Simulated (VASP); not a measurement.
Input of a VASP 6.6.1 run:

INCAR

```
SYSTEM = LiH
  ALGO = Normal
  EDIFF = 1E-7
  ENCUT = 520
  GGA = PE
  ISIF = 2
  ISMEAR = 0
  LASPH = .TRUE.
  LCHARG = .FALSE.
  LREAL = .FALSE.
  LWAVE = .FALSE.
  NBANDS = 9
  NELM = 60
  PREC = Accurate
  SIGMA = 0.01
```

File KPOINTS:

```
k-points
0
G
  1 1 1
  0 0 0
```

Contents of POSCAR:

```
LiH
1.0
    9.0000000000      0.0000000000      0.0000000000
    0.0000000000      9.0000000000      0.0000000000
    0.0000000000      0.0000000000     11.0000000000
Li H
1 1
Direct
    0.5014444400      0.5023333300      0.4305590900
    0.5014444400      0.5023333300      0.5756227300
```

Potentials or basis: VASP PAW PBE potentials, release 64 (Li_sv, H).

Run with:

```console
$ cat potpaw_PBE.64/Li_sv/POTCAR potpaw_PBE.64/H/POTCAR > POTCAR
$ mpirun -np 1 vasp_gam > vasp.out
```

**Question.** Estimate the gap between the frontier levels.

**Answer.** 2.79 eV.

**Question.** Estimate the largest force.

**Answer.** 0.100 eV/Å.

Forces on the atoms (eV/Å):
```
Li   0.000  0.000 -0.100
H    0.000  0.000  0.100
```

 Expect the measured gap to be larger: semilocal functionals such as PBE lack the derivative discontinuity.

Timing: the PBE single point behind this (2 atoms in its input) needed 61 s (wall time) on one MPI rank of Intel Xeon Platinum 8259CL (Skylake/Cascade Lake). The host was shared with other jobs, which can slow a run.
